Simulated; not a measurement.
input.yaml

```yaml
crystal:
  lattice:
    - [0.0, 2.5112029446, 2.5112029446]
    - [2.5112029446, 0.0, 2.5112029446]
    - [2.5112029446, 2.5112029446, 0.0]
  atoms:
    - { symbol: Ni, position: [0.125, 0.125, 0.125], spin: 0.852 }
    - { symbol: Ni, position: [0.875, 0.875, 0.875], spin: 0.852 }
hamiltonian:
  xc: rpbe
  pseudopotentials:
    kind: paw
    paw:
      Ni: "pseudopotentials/Ni.paw"
basis:
  ecutwfc: 420
  fft_grid_basis: typed
kpoints:
  mp_grid: { grid: [12, 12, 12], shift: [0, 0, 0] }
magnetization:
  spin_polarized: true
scf:
  occupations: { method: fermi_dirac, width: 0.05 }
  lower_state_search: "off"
output:
  stress: true
```

Terminal output

```
Engine: dft, aarch64-unknown-linux-gnu
Pseudopotentials: kind: paw
Pseudopotential: Ni, paw, valence charge 18, recommended cutoff 420 eV (normal) 
Functional definition: RPBE
  parameter kappa = 0.804
  parameter beta = 0.06672455060314922
  exchange = rpbe_x(kappa = kappa, mu = beta*pi^2/3)
  correlation = pbe_c(beta = beta)
Crystal: 2 atoms, lattice volume = 31.672 Å³
Basis set: ecut = 420 eV, 609 PW (Γ)
Bands: 23, of which v1, the nominal top of the filled ones, is band 18 counted from 1 (17 counted from 0)
Symmetry: 48 space group operations
Space group: Fd-3m (ITA 227), of the structure as read, at distance tolerance 3.2e-5 Å
Magnetic group: BNS 227.128 (UNI 1630), of the structure as read, at distance tolerance 3.2e-5 Å
k-points: 72 of 1728
Non-local potential: Ni, projectors of the file, l = 0: 3, l = 1: 2, l = 2: 3, l = 3: 1
PAW form: soft (Blöchl's): semilocal exchange-correlation on the pseudo side does not see the compensation charge
PAW frozen core: Ni, regenerated for the run's functional, and the local potential with it (the file was generated under x = pbe(κ = 0.804, μ = 0.2195149727645171), c = pbe(β = 0.06672455060314922))
PAW one-centre angular grid: Ni, 590 points (default); XC on 64 Gauss nodes
Initial density: superposition of atomic densities (chi_scale 0.1, normalization cell)
Starting moments: Σ|m| = 1.704 μB on 2 of 2 sites
Initial wavefunctions: pseudopotential atomic-orbital guess
Functional: x = rpbe, c = pbe(β = 0.06672455060314922)
SCF iter   1: F=—  HF=-11687.671831 eV  |F-HF|=—  |Δ(HF+E_count)|=         —  Δρ=6.95e-2 (↑6.09e-2 ↓6.95e-2)  dr2=3.81e0  dr2_m=1.76e-2  M=1.359 μB ∫|m|=1.384 μB  β_m=0.30  ethr=3.10e-3  ⟨swp⟩=5.7  Hψ=12885  notcnv=0
spin=Collinear: Kerker preconditioning applied to the charge; magnetization (m = ρ↑ − ρ↓) channel mixes plain (no charge-response kernel on spin).
SCF iter   2: F=—  HF=-11687.257272 eV  |F-HF|=—  |Δ(HF+E_count)|=   4.15e-1  Δρ=1.73e-2 (↑1.73e-2 ↓1.56e-2)  dr2=3.34e-1  dr2_m=2.08e-2  M=1.488 μB ∫|m|=1.556 μB  β_m=1.00  ethr=3.10e-3  ⟨swp⟩=2.1  Hψ=6532  notcnv=0  defer=16
SCF iter   3: F=—  HF=-11687.205131 eV  |F-HF|=—  |Δ(HF+E_count)|=   5.21e-2  Δρ=1.44e-2 (↑1.44e-2 ↓1.10e-2)  dr2=2.66e-1  dr2_m=3.69e-3  M=1.477 μB ∫|m|=1.617 μB  β_m=1.00  ethr=9.27e-4  ⟨swp⟩=2.0  Hψ=4342  notcnv=0  defer=16
SCF iter   4: F=—  HF=-11687.096286 eV  |F-HF|=—  |Δ(HF+E_count)|=   1.09e-1  Δρ=1.64e-2 (↑5.43e-3 ↓1.64e-2)  dr2=7.09e-2  dr2_m=1.10e-2  M=1.549 μB ∫|m|=1.716 μB  β_m=1.00  ethr=7.39e-4  ⟨swp⟩=2.9  Hψ=5757  notcnv=0  defer=16
SCF iter   5: F=—  HF=-11687.115740 eV  |F-HF|=—  |Δ(HF+E_count)|=   1.95e-2  Δρ=9.34e-3 (↑6.46e-3 ↓9.34e-3)  dr2=4.23e-2  dr2_m=7.10e-4  M=1.562 μB ∫|m|=1.742 μB  β_m=1.00  ethr=1.97e-4  ⟨swp⟩=2.0  Hψ=4689  notcnv=0  defer=16
SCF iter   6: F=—  HF=-11687.127245 eV  |F-HF|=—  |Δ(HF+E_count)|=   1.15e-2  Δρ=2.34e-3 (↑2.34e-3 ↓2.04e-3)  dr2=2.16e-3  dr2_m=2.02e-5  M=1.555 μB ∫|m|=1.746 μB  β_m=0.30  ethr=1.17e-4  ⟨swp⟩=2.8  Hψ=5629  notcnv=0  defer=16
Mixer restart at iter 6: flushing history
spin-set hold released at iteration 6 (site moments contracting): the magnetisation degrees of freedom join the quasi-Newton model from the next iteration; the mixer history was flushed
SCF iter   7: F=—  HF=-11687.134760 eV  |F-HF|=—  |Δ(HF+E_count)|=   7.52e-3  Δρ=1.88e-3 (↑1.88e-3 ↓9.23e-4)  dr2=7.83e-4  dr2_m=1.85e-4  M=1.562 μB ∫|m|=1.756 μB  β_m=0.65  ethr=6.01e-6  ⟨swp⟩=2.0  Hψ=5036  notcnv=0  defer=16
SCF iter   8: F=—  HF=-11687.144423 eV  |F-HF|=—  |Δ(HF+E_count)|=   9.66e-3  Δρ=3.50e-3 (↑3.50e-3 ↓2.71e-3)  dr2=7.30e-3  dr2_m=5.01e-5  M=1.566 μB ∫|m|=1.775 μB  β_m=0.55  ethr=2.18e-6  ⟨swp⟩=2.0  Hψ=6196  notcnv=0  defer=16
SCF iter   9: F=—  HF=-11687.143191 eV  |F-HF|=—  |Δ(HF+E_count)|=   1.23e-3  Δρ=1.26e-3 (↑9.08e-4 ↓1.26e-3)  dr2=7.43e-5  dr2_m=3.18e-4  M=1.580 μB ∫|m|=1.791 μB  β_m=0.76  ethr=2.18e-6  ⟨swp⟩=2.0  Hψ=6610  notcnv=0  defer=16
SCF iter  10: F=—  HF=-11687.143381 eV  |F-HF|=—  |Δ(HF+E_count)|=   1.89e-4  Δρ=1.20e-3 (↑2.57e-4 ↓1.20e-3)  dr2=3.16e-4  dr2_m=7.34e-5  M=1.585 μB ∫|m|=1.798 μB  β_m=0.88  ethr=2.06e-7  ⟨swp⟩=2.0  Hψ=6018  notcnv=0  defer=16
SCF iter  11: F=—  HF=-11687.143360 eV  |F-HF|=—  |Δ(HF+E_count)|=   2.05e-5  Δρ=8.65e-5 (↑8.65e-5 ↓6.92e-5)  dr2=4.53e-6  dr2_m=3.88e-8  M=1.585 μB ∫|m|=1.800 μB  β_m=0.81  ethr=2.06e-7  ⟨swp⟩=2.0  Hψ=5044  notcnv=0  defer=16
SCF iter  12: F=—  HF=-11687.143360 eV  |F-HF|=—  |Δ(HF+E_count)|=   1.78e-7  Δρ=4.63e-5 (↑1.90e-5 ↓4.63e-5)  dr2=8.64e-7  dr2_m=8.10e-8  M=1.584 μB ∫|m|=1.800 μB  β_m=0.90  ethr=1.26e-8  ⟨swp⟩=2.1  Hψ=4862  notcnv=0  defer=16
SCF iter  13: F=-11687.143361 eV  HF=-11687.143361 eV  |F-HF|=1.37e-8  |Δ(HF+E_count)|=   1.35e-7  Δρ=6.55e-6 (↑6.55e-6 ↓6.55e-6)  dr2=7.18e-8  dr2_m=1.33e-10  M=1.584 μB ∫|m|=1.800 μB  ethr=2.78e-10  ⟨swp⟩=3.0  Hψ=12074  notcnv=0
SCF 1 converged in 13 iterations: F = -11687.143361 eV  dr2 = 7.18e-8
SCF converged after 13 iterations
Magnetization: 1.5843 μB (18.7922 up, 17.2078 down)
Absolute magnetization: 1.8011 μB (∫|ρ↑−ρ↓|, with the PAW one-centre terms)
Spin contamination: 0.0230 ħ² per cell (⟨S²⟩ above its minimum at these occupations)
Per-site moments (μB) at R_I (Å): [(0.8360258371281724, 0.897090786933778), (0.8360258371281727, 0.897090786933778)]
Free energy (F): -11687.143361 eV
Harris-Foulkes:  -11687.143361 eV  (|F-HF|=1.37e-8)
Internal energy: -11687.115714 eV  (E = F + TS)
E sigma→0 (E₀):  -11687.129537 eV
Entropy (-TS):   -0.027647 eV (-13.823 meV/atom)
Fermi energy:    11.334985 eV
--- Per-component energies (eV) ---
  E_band       = -817.973429
  E_kinetic    = 563.551579
  E_local      = -8779.147129  (includes V_loc(G=0)·N_el)
  E_nonlocal   = 1277.474889
  E_hartree    = 3697.087326
  E_xc         = -166.705935
  E_vxc        = -214.338946  (∫ρ·V_xc dr)
  E_paw        = -3275.307391  (= ΣΔE_a)
  E_vpaw       = -1059.667311  (= ΣTr[D̂ρ^β])
  E_aug_tail   = 0.001145  (compensation charges beyond the density's cutoff)
  E_ewald      = -5003.981509
  E_core_change = -0.088691  (= ΣΔE_core)
  E_smearing   = -0.027647  (= −TS)
  E_closure    = 0.000000  (closes the sum)
  Σ components = -11687.143361   (vs F -11687.143361, Δ=0.00e0)
--- Stress (GPa, compression-positive) ---
        8.181558       0.000000      -0.000000
        0.000000       8.181558       0.000000
       -0.000000       0.000000       8.181558
  P = ⅓ Tr σ = 8.1816 GPa (81.816 kbar)
```

Time and hardware: the RPBE equation of state behind this (2 atoms in its input) took 4.1 s (wall time) on 2 threads (processor not recorded). The program was a development build.
